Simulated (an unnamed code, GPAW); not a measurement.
# Photoemission of C(111) with CH2Cl on 25 % of the top atoms and H on the rest

What would XPS and angle-resolved spectra of C(111) with CH2Cl on 25 % of the top atoms and H on the rest look like?

Program: the unnamed code and GPAW 26.7.0. Level of theory: DFT, PBE, plane-wave PAW, default files, scalar-relativistic, in the first sound run; inputs show where later runs differ. Results are calculated unless marked as measured.

### 1. Set-up

The cell holds 35 atoms: 1 Cl, 9 H and 25 C. Cell: a = 5.044 Å, b = 5.044 Å, c = 21.808 Å, α = 90.0°, β = 90.0°, γ = 60.0°. It derives from C. How the cell was made: terminated face; group: CH2Cl; share of top atoms: 0.25; rest: H; oxygen in back bonds: 0; lower face: H. Regions: ad, 7 atoms (1 C, 1 Cl and 5 H); L1, 4 atoms (4 C); L2, 4 atoms (4 C); L3, 4 atoms (4 C); mid, 4 atoms (4 C); rest, 12 atoms (8 C and 4 H). Vacuum lies along c.

### 2. Relaxing the atoms

Levels and vacuum steps follow bond lengths, so the atoms are relaxed first. 12 atoms are held to stand for the bulk. A dipole correction cancels the field between unlike faces.

Input file input.yaml:

```yaml
crystal:
  lattice:
    - [5.044499777, 0.0, 0.0]
    - [2.5222498885, 4.3686649563, 0.0]
    - [0.0, 0.0, 21.8081889229]
  atoms:
    - { symbol: Cl, position: [7.5904e-05, 0.332708612, 0.679019655] }
    - { symbol: H, position: [0.794347229, 4.5744e-05, 0.668605219] }
    - { symbol: H, position: [0.205607609, 0.79434781, 0.668605219] }
    - { symbol: C, position: [0.0, 0.0, 0.651758336] }
    - { symbol: H, position: [0.5, 0.0, 0.631123885] }
    - { symbol: H, position: [0.0, 0.5, 0.631123885] }
    - { symbol: H, position: [0.5, 0.5, 0.631123885] }
    - { symbol: C, position: [0.0, 0.0, 0.584352464] }
    - { symbol: C, position: [0.5, 0.0, 0.584352464] }
    - { symbol: C, position: [0.0, 0.5, 0.584352464] }
    - { symbol: C, position: [0.5, 0.5, 0.584352464] }
    - { symbol: C, position: [0.833333333, 0.333333333, 0.560744263] }
    - { symbol: C, position: [0.333333333, 0.333333333, 0.560744263] }
    - { symbol: C, position: [0.833333333, 0.833333333, 0.560744263] }
    - { symbol: C, position: [0.333333333, 0.833333333, 0.560744263] }
    - { symbol: C, position: [0.833333333, 0.333333333, 0.48991966] }
    - { symbol: C, position: [0.333333333, 0.333333333, 0.48991966] }
    - { symbol: C, position: [0.833333333, 0.833333333, 0.48991966] }
    - { symbol: C, position: [0.333333333, 0.833333333, 0.48991966] }
    - { symbol: C, position: [0.166666667, 0.166666667, 0.46631146] }
    - { symbol: C, position: [0.666666667, 0.166666667, 0.46631146] }
    - { symbol: C, position: [0.166666667, 0.666666667, 0.46631146] }
    - { symbol: C, position: [0.666666667, 0.666666667, 0.46631146] }
    - { symbol: C, position: [0.166666667, 0.166666667, 0.395486857] }
    - { symbol: C, position: [0.666666667, 0.166666667, 0.395486857] }
    - { symbol: C, position: [0.166666667, 0.666666667, 0.395486857] }
    - { symbol: C, position: [0.666666667, 0.666666667, 0.395486857] }
    - { symbol: C, position: [0.0, 0.0, 0.371878657] }
    - { symbol: C, position: [0.5, 0.0, 0.371878657] }
    - { symbol: C, position: [0.0, 0.5, 0.371878657] }
    - { symbol: C, position: [0.5, 0.5, 0.371878657] }
    - { symbol: H, position: [0.0, 0.0, 0.320980345] }
    - { symbol: H, position: [0.5, 0.0, 0.320980345] }
    - { symbol: H, position: [0.0, 0.5, 0.320980345] }
    - { symbol: H, position: [0.5, 0.5, 0.320980345] }
kpoints:
  mp_grid: { grid: [6, 6, 1] }
scf:
  occupations: { method: fermi_dirac, width: 0.02 }
  n_extra_bands: 25
hamiltonian:
  xc: pbe
  pseudopotentials: { kind: paw }
output:
  forces: true
  write_potential: true
  volumetric_format: []
efield:
  axis: 3
  dipole_correction: true
relax:
  f_tol: 0.03
  max_steps: 70
  constraints: [{ sites: [23, 24, 25, 26, 27, 28, 29, 30, 31, 32, 33, 34] }]
```

The run is started by

```console
$ dft run input.yaml --threads 8 --pin off --max-ram 24576MiB --backend cpu --events-out ev --progress --plain --runs-dir out
```

Numbers of over 12 decimals in the logs are rounded to 6 here.

Output:

```text
scf.n_extra_bands = 25 over 58 filled bands (N_el = 116.0): the run solves 83 bands
Engine: dft, aarch64-unknown-linux-gnu
Pseudopotentials: kind: paw
Pseudopotential: Cl, paw, valence charge 7, recommended cutoff 420 eV (normal), Cl.paw
Pseudopotential: H, paw, valence charge 1, recommended cutoff 420 eV (normal), H.paw
Pseudopotential: C, paw, valence charge 4, recommended cutoff 420 eV (normal), C.paw
Functional definition: PBE
  parameter kappa = 0.804
  parameter beta = 0.066725
  exchange = pbe_x(kappa = kappa, mu = beta*pi^2/3)
  correlation = pbe_c(beta = beta)
Crystal: 35 atoms, lattice volume = 480.603 Å³
Basis set: ecut = 420 eV, 9499 PW (Γ), exchange–correlation on 72×72×300 points (8 copies of the dense FFT grid, shifted against one another)
Bands: 83, of which v1, the nominal top of the filled ones, is band 58 counted from 1 (57 counted from 0)
Symmetry: 1 space group operations
Space group: P1 (ITA 1), of the structure as read, at distance tolerance 7.8e-5 Å
k-points: 20 of 36 (time reversal used)
Non-local potential: Cl, projectors of the file, l = 0: 2, l = 1: 2, l = 2: 2
Non-local potential: H, projectors of the file, l = 0: 2, l = 1: 1
Non-local potential: C, projectors of the file, l = 0: 2, l = 1: 2, l = 2: 1
PAW form: soft (Blöchl's): semilocal exchange-correlation on the pseudo side does not see the compensation charge
PAW one-centre angular grid: Cl, 110 points (default); XC on 64 Gauss nodes
PAW one-centre angular grid: H, 110 points (default); XC on 64 Gauss nodes
PAW one-centre angular grid: C, 110 points (default); XC on 64 Gauss nodes
Initial density: superposition of atomic densities (neutral atoms: chi_scale 0, normalization atom), corrected by the library's trained network
Initial wavefunctions: pseudopotential atomic-orbital guess
Functional: x = pbe(κ = 0.804, μ = 0.219515), c = pbe(β = 0.066725)
SCF iter   1: F=—  HF=-7490.559732 eV  |F-HF|=—  |Δ(HF+E_count)|=         —  Δρ=8.62e-3  dr2=7.05e-1  ethr=1.77e-3  p=0.144 e·Å  D=5.42e-2 V/Å  ΔV_dip=-1.18 eV  dr2_dipole=1.56e-1  V_vac-E_F(+/−)=2.82/4.01 eV  ⟨swp⟩=16.3  Hψ=13872  notcnv=0  defer=245
efield: sawtooth ramp at fractional position 0.9500 (placed from the atoms, in the widest stretch of the axis that holds none; the zero of the levels goes with the place), width 0.1000; the density the first Hamiltonian is built on has a dipole p = 0.144 e·Å; the dipole correction subtracts the counter field D = 5.42e-2 V/Å, which shifts the + side's vacuum level by -1.18 eV against the − side's; the planar-averaged density in the ramp window peaks in size at 1.3e-4 e/Å³
preconditioner: auto → Resta (q_TF=auto, 2.153 Å⁻¹)  ε∞=2.5  [insulator: Δε(μ)=1.694 eV  Ē_g=15.071 eV  σ=0.020 eV  W_gap=1.00  n_scr=80 (ndim 8)  ℏωp=18.2 eV  f_vac=0.546  D(μ)=0.00/eV (n_scr^D=0)  ε∞_Penn≈2.5  vacuum switching on, ρ_ref=1.6e-2 e/Å³]
SCF iter   2: F=—  HF=-7490.359898 eV  |F-HF|=—  |Δ(HF+E_count)|=   2.00e-1  Δρ=3.85e-3  dr2=6.30e-2  ethr=6.08e-4  p=-0.063 e·Å  D=-2.38e-2 V/Å  ΔV_dip=0.52 eV  dr2_dipole=2.34e-3  V_vac-E_F(+/−)=3.19/2.67 eV  ⟨swp⟩=3.0  Hψ=2759  notcnv=0  defer=401
SCF iter   3: F=—  HF=-7490.352275 eV  |F-HF|=—  |Δ(HF+E_count)|=   7.62e-3  Δρ=1.80e-3  dr2=1.05e-2  ethr=5.44e-5  p=-0.051 e·Å  D=-1.91e-2 V/Å  ΔV_dip=0.42 eV  dr2_dipole=6.06e-4  V_vac-E_F(+/−)=3.16/2.74 eV  ⟨swp⟩=4.0  Hψ=2790  notcnv=0  defer=391
SCF iter   4: F=—  HF=-7490.351961 eV  |F-HF|=—  |Δ(HF+E_count)|=   3.14e-4  Δρ=4.09e-4  dr2=8.48e-4  ethr=9.09e-6  p=-0.083 e·Å  D=-3.12e-2 V/Å  ΔV_dip=0.68 eV  dr2_dipole=5.29e-5  V_vac-E_F(+/−)=3.23/2.55 eV  ⟨swp⟩=3.6  Hψ=2804  notcnv=0  defer=391
SCF iter   5: F=—  HF=-7490.352007 eV  |F-HF|=—  |Δ(HF+E_count)|=   4.58e-5  Δρ=1.12e-4  dr2=5.93e-5  ethr=7.31e-7  p=-0.083 e·Å  D=-3.12e-2 V/Å  ΔV_dip=0.68 eV  dr2_dipole=6.16e-6  V_vac-E_F(+/−)=3.23/2.55 eV  ⟨swp⟩=3.1  Hψ=2650  notcnv=0  defer=391
SCF iter   6: F=-7490.352023 eV  HF=-7490.352022 eV  |F-HF|=9.35e-7  |Δ(HF+E_count)|=   1.47e-5  Δρ=3.85e-5  dr2=5.59e-6  ethr=1.94e-8  p=-0.084 e·Å  D=-3.18e-2 V/Å  ΔV_dip=0.69 eV  dr2_dipole=2.29e-8  V_vac-E_F(+/−)=3.23/2.54 eV  ⟨swp⟩=13.0  Hψ=16991  notcnv=0
SCF 1 converged in 6 iterations: F = -7490.352023 eV  dr2 = 5.59e-6
  greatest PAW one-centre occupation: 0.918 electrons in one spin orbital (limit 2), on the Cl atom at site 0 (counted from 0), in its partial waves of l = 0
relax step   1: F+E_penalty+E_count = -7490.35202275 eV  Δ(F+E_penalty+E_count) = +0.000e0 eV  max|allowed force component| = 1.269e1 eV/Å  Δτ_max = 0.0000 Å  (6 SCF iters, dr2 threshold 2.25e-5 eV, accepted)
Initial density: handed on by an earlier stage of this run
Initial wavefunctions: those handed on with the density
iter 1 solved again at ethr=1.37e-4 eV; its pass at ethr=3.10e-3 eV (dr2=1.59e-1 eV) is discarded
SCF iter   1: F=—  HF=-7493.069219 eV  |F-HF|=—  |Δ(HF+E_count)|=         —  Δρ=7.59e-3  dr2=1.58e-1  ethr=1.37e-4  p=-0.084 e·Å  D=-3.18e-2 V/Å  ΔV_dip=0.69 eV  dr2_dipole=1.15e-3  V_vac-E_F(+/−)=3.13/2.44 eV  ⟨swp⟩=2.0  Hψ=6990  notcnv=0  defer=401
efield: sawtooth ramp at fractional position 0.9500 (handed on by an earlier solve), width 0.1000; the density the first Hamiltonian is built on has a dipole p = -0.084 e·Å; the dipole correction subtracts the counter field D = -3.18e-2 V/Å, which shifts the + side's vacuum level by +0.69 eV against the − side's; the planar-averaged density in the ramp window peaks in size at 3.8e-6 e/Å³
preconditioner: auto → Resta (q_TF=auto, 2.153 Å⁻¹)  ε∞=2.5  [insulator: Δε(μ)=2.636 eV  Ē_g=14.999 eV  σ=0.020 eV  W_gap=1.00  n_scr=80 (ndim 8)  ℏωp=18.2 eV  f_vac=0.545  D(μ)=0.00/eV (n_scr^D=0)  ε∞_Penn≈2.5  vacuum switching on, ρ_ref=1.6e-2 e/Å³]
SCF iter   2: F=—  HF=-7493.038256 eV  |F-HF|=—  |Δ(HF+E_count)|=   3.10e-2  Δρ=3.46e-3  dr2=2.55e-2  ethr=1.36e-4  p=-0.067 e·Å  D=-2.52e-2 V/Å  ΔV_dip=0.55 eV  dr2_dipole=4.31e-4  V_vac-E_F(+/−)=3.07/2.52 eV  ⟨swp⟩=2.4  Hψ=2090  notcnv=0  defer=401
SCF iter   3: F=—  HF=-7493.035706 eV  |F-HF|=—  |Δ(HF+E_count)|=   2.55e-3  Δρ=9.88e-4  dr2=3.04e-3  ethr=2.20e-5  p=-0.083 e·Å  D=-3.11e-2 V/Å  ΔV_dip=0.68 eV  dr2_dipole=3.55e-4  V_vac-E_F(+/−)=3.11/2.43 eV  ⟨swp⟩=2.5  Hψ=2681  notcnv=0  defer=401
SCF iter   4: F=—  HF=-7493.035620 eV  |F-HF|=—  |Δ(HF+E_count)|=   8.65e-5  Δρ=1.94e-4  dr2=1.59e-4  ethr=2.62e-6  p=-0.073 e·Å  D=-2.74e-2 V/Å  ΔV_dip=0.60 eV  dr2_dipole=9.77e-6  V_vac-E_F(+/−)=3.07/2.47 eV  ⟨swp⟩=2.5  Hψ=2662  notcnv=0  defer=401
[...]
SCF iter   4: F=—  HF=-7494.981829 eV  |F-HF|=—  |Δ(HF+E_count)|=   1.63e-4  Δρ=1.27e-5  dr2=1.07e-6  ethr=5.11e-9  p=-0.141 e·Å  D=-5.32e-2 V/Å  ΔV_dip=1.16 eV  dr2_dipole=3.49e-7  V_vac-E_F(+/−)=3.41/2.25 eV  ⟨swp⟩=2.9  Hψ=2458  notcnv=0  defer=403
SCF iter   5: F=-7494.981829 eV  HF=-7494.981829 eV  |F-HF|=2.65e-9  |Δ(HF+E_count)|=   5.49e-8  Δρ=3.65e-6  dr2=5.87e-8  ethr=8.62e-11  p=-0.141 e·Å  D=-5.31e-2 V/Å  ΔV_dip=1.16 eV  dr2_dipole=8.69e-9  V_vac-E_F(+/−)=3.41/2.25 eV  ⟨swp⟩=9.0  Hψ=12949  notcnv=0
SCF 12 converged in 5 iterations: F = -7494.981829 eV  dr2 = 5.87e-8
relax step  12: F+E_penalty+E_count = -7494.98182931 eV  Δ(F+E_penalty+E_count) = -3.596e-4 eV  max|allowed force component| = 1.358e-2 eV/Å  Δτ_max = 0.0233 Å  (5 SCF iters, accepted)
NSCF: frozen V_eff on 20 k-points
the band table was solved once a step of the walk had ended and its energy, with any forces and stress, was formed, with the checks that follow a solve (13217 applications of the Hamiltonian). They found nothing against the state; the energy, forces and stress were not computed again (output.eigenvalues in the input reference)
WARN: The output density's exchange-correlation potential varies sharply where the density is thin. Do not read a vacuum level from v_tot or v_xc, or from such a field of the output density. On a cell that repeats whose density bears no net charge and no dipole along the vacuum's axis use v_es (v_loc + v_h of the components); under efield.dipole_correction with no amplitude use v_es + v_field, which holds any externa [...]
SCF converged after 5 iterations
Free energy (F): -7494.981829 eV
Harris-Foulkes:  -7494.981829 eV  (|F-HF|=2.65e-9)
Internal energy: -7494.981829 eV  (E = F + TS)
E sigma→0 (E₀):  -7494.981829 eV
Fermi energy:    3.039569 eV
Dipole field:    D = -0.053223 V/Å  (p = -0.141360 e·Å, saw-weighted, corrected)
Work function:   Φ+ = 3.4101 eV   Φ− = 2.2493 eV
Levels:          The Fermi level and band energies are counted from a zero that moves with the ramp; work functions are not
--- Per-component energies (eV) ---
  E_band       = -776.908597
  E_kinetic    = 2587.090129
  E_local      = -82978.823897  (includes V_loc(G=0)·N_el)
  E_nonlocal   = 711.439564
  E_hartree    = 40404.311276
  E_xc         = -1404.155139
  E_vxc        = -1735.522000  (∫ρ·V_xc dr)
  E_paw        = -3144.964788  (= ΣΔE_a)
  E_vpaw       = -169.783845  (= ΣTr[D̂ρ^β])
  E_aug_tail   = -0.012081  (compensation charges beyond the density's cutoff)
  E_efield     = 0.003762  (sawtooth field / dipole correction)
  E_vefield    = 0.089399  (∫n·V_field dr)
  E_ewald      = 36330.129345
  E_smearing   = -0.000000  (= −TS)
  E_closure    = -0.000000  (closes the sum)
  Σ components = -7494.981829   (vs F -7494.981829, Δ=0.00e0)
--- Forces (eV/Å), atoms counted from 1 ---
  atom   1  Cl    -0.00186106    -0.00387630    -0.00507437
  atom   2  H      0.00346050     0.00300290     0.00111106
  atom   3  H      0.00033154     0.00565208     0.00061795
  atom   4  C     -0.00028333    -0.01357882    -0.00328826
  atom   5  H      0.00029388    -0.00085507    -0.00191954
  atom   6  H      0.00233571     0.00303174     0.00480525
  atom   7  H     -0.00235109     0.00284915     0.00476172
  atom   8  C     -0.00008745    -0.00356518     0.00259151
  atom   9  C     -0.00018403     0.00027062     0.00042160
  atom  10  C     -0.00104860    -0.00141028    -0.00211324
  atom  11  C      0.00010866    -0.00028797    -0.00244073
  atom  12  C      0.00036577     0.00271453     0.00006207
  atom  13  C     -0.00002696    -0.00032316     0.00034303
  atom  14  C     -0.00151674     0.00256483     0.00088147
  atom  15  C      0.00068199     0.00292024     0.00037637
  atom  16  C      0.00145876     0.00104647     0.00021761
  atom  17  C     -0.00014724     0.00118242     0.00017113
  atom  18  C      0.00100031    -0.00113720    -0.00052456
  atom  19  C     -0.00015501     0.00110705    -0.00009910
  atom  20  C     -0.00053851     0.00009273    -0.00060080
  atom  21  C     -0.00089305    -0.00000381     0.00150944
  atom  22  C      0.00142144    -0.00062879    -0.00144858
  atom  23  C     -0.00042989    -0.00015786    -0.00003082
  atom  24  C     -0.05869977    -0.03606684    -0.95607716
  atom  25  C      0.05870777    -0.03482664    -0.95831338
  atom  26  C     -0.00112708     0.06884210    -0.92465632
  atom  27  C     -0.00068030     0.00271104    -0.72565065
  atom  28  C      0.00007381     0.00050310     0.71807260
  atom  29  C     -0.00008534    -0.00035223     0.79850244
  atom  30  C      0.00030177    -0.00066558     0.80379293
  atom  31  C     -0.00028954    -0.00060740     0.80352209
  atom  32  H     -0.00001624    -0.00072234     0.10559387
  atom  33  H      0.00002488    -0.00333183     0.11149465
  atom  34  H     -0.00238448     0.00188170     0.11180603
  atom  35  H      0.00220178     0.00201663     0.11182243
  max |Σ_I F_I| component: 2.40e-4 eV/Å
--- Band table (eV; the first three rows and the last of 20) ---
  k-point 0: bands = [... 54 lower, 0.5123, 0.5291, 1.5694, 1.5792, 4.4904, 4.8261, 5.5409, 6.0414, ... 21 higher]
  k-point 1: bands = [... 54 lower, 0.2197, 0.3544, 0.8592, 1.3199, 4.6505, 4.7748, 5.7495, 6.2304, ... 21 higher]
  k-point 2: bands = [... 54 lower, -0.7474, -0.5058, 0.1616, 0.6661, 4.7579, 5.1384, 6.0281, 6.6111, ... 21 higher]
  k-point 19: bands = [... 54 lower, -0.3177, -0.2142, -0.1194, -0.1017, 4.8692, 5.8880, 5.8958, 6.7347, ... 21 higher]
--- Relaxed structure (12 steps of the walk, 12 accepted, 0 SCFs on fresh bases) ---
  F+E_penalty+E_count = -7494.98182931 eV   max|allowed force component| = 1.358e-2 eV/Å
  atoms:
    - { symbol: Cl, position: [-0.140469, 0.286122, 0.714185] }
    - { symbol: H, position: [0.902874, -0.157101, 0.674608] }
    - { symbol: H, position: [0.252343, 0.837490, 0.674720] }
    - { symbol: C, position: [0.015215, -0.031841, 0.659437] }
    - { symbol: H, position: [0.495806, 0.00767214, 0.633709] }
    - { symbol: H, position: [0.00849247, 0.492116, 0.632891] }
    - { symbol: H, position: [0.499847, 0.491753, 0.632912] }
    - { symbol: C, position: [-0.000961006, 0.00191514, 0.587073] }
    - { symbol: C, position: [0.499394, 0.00104682, 0.583120] }
    - { symbol: C, position: [0.00151629, 0.499401, 0.582713] }
    - { symbol: C, position: [0.499199, 0.499290, 0.582724] }
    - { symbol: C, position: [0.833431, 0.333180, 0.561547] }
    - { symbol: C, position: [0.333405, 0.333183, 0.559866] }
    - { symbol: C, position: [0.833319, 0.834075, 0.561550] }
    - { symbol: C, position: [0.332570, 0.834007, 0.561561] }
    - { symbol: C, position: [0.834225, 0.331540, 0.490166] }
    - { symbol: C, position: [0.333484, 0.333028, 0.489443] }
    - { symbol: C, position: [0.833904, 0.834400, 0.490190] }
    - { symbol: C, position: [0.331671, 0.834342, 0.490193] }
    - { symbol: C, position: [0.166542, 0.166500, 0.466221] }
    - { symbol: C, position: [0.666939, 0.166523, 0.466215] }
    - { symbol: C, position: [0.166505, 0.666938, 0.466304] }
    - { symbol: C, position: [0.666663, 0.666644, 0.466836] }
    - { symbol: C, position: [0.166667, 0.166667, 0.395486857] }
    - { symbol: C, position: [0.666667, 0.166667, 0.395486857] }
    - { symbol: C, position: [0.166666667, 0.666667, 0.395486857] }
    - { symbol: C, position: [0.666667, 0.666667, 0.395486857] }
    - { symbol: C, position: [0.0, 0.0, 0.371879] }
    - { symbol: C, position: [0.5, 0.0, 0.371879] }
    - { symbol: C, position: [-5.551115123125783e-17, 0.500000, 0.371879] }
    - { symbol: C, position: [0.500000, 0.500000, 0.371879] }
    - { symbol: H, position: [0.0, 0.0, 0.320980345] }
    - { symbol: H, position: [0.5, 0.0, 0.320980345] }
    - { symbol: H, position: [-5.551115123125783e-17, 0.500000, 0.320980345] }
    - { symbol: H, position: [0.500000, 0.500000, 0.320980345] }
```

It took 2.1 min on 8 threads of Arm Neoverse V1, shared host; peak memory 2 GiB.

Relaxation path:

```csv
step,energy less that of the first step (eV),largest force component (eV/Å)
1,0.0000,12.6921
2,-2.6836,6.6335
3,-3.8472,3.0761
4,-4.3486,1.1149
5,-4.5324,0.5143
6,-4.5892,0.2832
7,-4.5972,0.2451
8,-4.6055,0.1440
9,-4.6136,0.1719
10,-4.6272,0.0620
11,-4.6294,0.0436
12,-4.6298,0.0136
```

The atoms that moved most (Å):

```csv
atom,dx,dy,dz,length
Cl1,-0.826,-0.204,0.767,1.146
H2,0.151,-0.687,0.131,0.715
H3,0.345,0.188,0.133,0.415
C4,-0.004,-0.139,0.167,0.218
H5,-0.002,0.034,0.056,0.066
C8,0.000,0.008,0.059,0.060
H7,-0.022,-0.036,0.039,0.057
H6,0.023,-0.034,0.039,0.057
```

Numbers from this step:

```yaml
free_energy: -7494.9818 eV
fermi_energy: 3.040 eV
symmetry_operations: 1
gap_on_the_k_mesh: 2.911 eV
ionisation_potential_upper_face: 4.870 eV
upper_vacuum_level_less_the_lowest_empty_level_kohn_sham_affinity: 1.958 eV
ionisation_potential_lower_face: 3.711 eV
```

The relaxation ends 132 meV an atom lower, with a largest force component of 0.014 eV/Å on the free atoms.

[end of part 1 of 4]

[Logs are printed without paths, hosts, clocks, repeated set-up lines and the standing remarks that a program may print on its own settings, such as how far it seeks lower states.]

[Hosts, paths, dates, database ids (printed as entryN), source tags and the programs' standing remarks are cut or masked in the printed files.]

[Maps of the electrostatic potential energy from the unnamed code leave out the sawtooth potential of an applied field or a dipole correction, so their vacuum need not be flat; work functions include it.]
